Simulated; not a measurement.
BAs as a honeycomb monolayer, relaxed with r2SCAN: 4 runs in a PAW code, each a calculation of independent-particle optics. The sheet's in-plane cell has a = 3.366 Å, b = 3.366 Å (γ = 120.0°), and its outermost atoms lie 0.00 Å apart along the normal. B has 3 As at 1.94 Å; As has 3 B at 1.94 Å. These are computed values for a spin-unpolarised cell that may be hypothetical; none is a measurement.

```
B As
1.0
     3.36571    0.00000    0.00000
    -1.68285    2.91479    0.00000
     0.00000    0.00000   24.60000
B As
1 1
Direct
  0.33333 0.66667 0.33333
  0.66667 0.33333 0.33334
```
The sheet repeats along a and b alone.

On meshes this coarse, single peaks can be features of the mesh. No local fields, no excitons; the zone sum runs over the cells of the mesh, and ε∞ includes the bands left out of the spectrum. Up to four peaks are listed, those above 15 % of the tallest and inside the complete range; the four can differ from row to row. Rows marked drawn have settings drawn at random (some not listed).

| functional | k mesh | broadening (eV) | scissors (eV) | range (eV) | settings | direct gap on the mesh before scissors (eV) | ε∞ xx | ε∞ yy | ε∞ zz | complete up to (eV) | tallest peaks of mean ε₂ (eV) |
| --- | --- | --- | --- | --- | --- | --- | --- | --- | --- | --- | --- |
| PBE | 6×6×1 | 0.1 | 0.00 | 0–12 | chosen | 0.73 | 4.10 | 4.10 | 1.39 | 12.0 | 0.85 2.50 6.15 |
| r2SCAN | 6×6×1 | 0.1 | 0.00 | 0–12 | chosen | 0.97 | 3.44 | 3.44 | 1.36 | 12.0 | 1.10 2.75 6.65 |
| PBE | 6×6×1 | 0.1 | 0.41 (to HSE06) | 0–12 | chosen | 0.73 | 3.49 | 3.49 | 1.37 | 12.0 | 1.25 2.90 6.60 |
| LDA | 12×12×1 | 0.15 | 0.00 | 0.5–15 | drawn | 0.74 | 4.25 | 4.25 | 1.39 | 15.0 | 1.00 2.40 6.20 |

A sheet's ε refers to the whole height of the cell: ε − 1 falls as one over that height, zz lacks the depolarisation, and means are over the plane.

The runs are scalar-relativistic, without spin-orbit coupling.

Timing: 4 timed runs behind this (inputs of 2 atoms) took 8 to 47 s of wall time each, on 2 threads of AMD EPYC 7R13 (Zen 3). Launch command: `dft run input.yaml --threads 2 --pin off --max-ram 20275MiB --backend cpu --events-out ev --progress --plain --runs-dir out`. The hosts were shared, and the program was a development build.
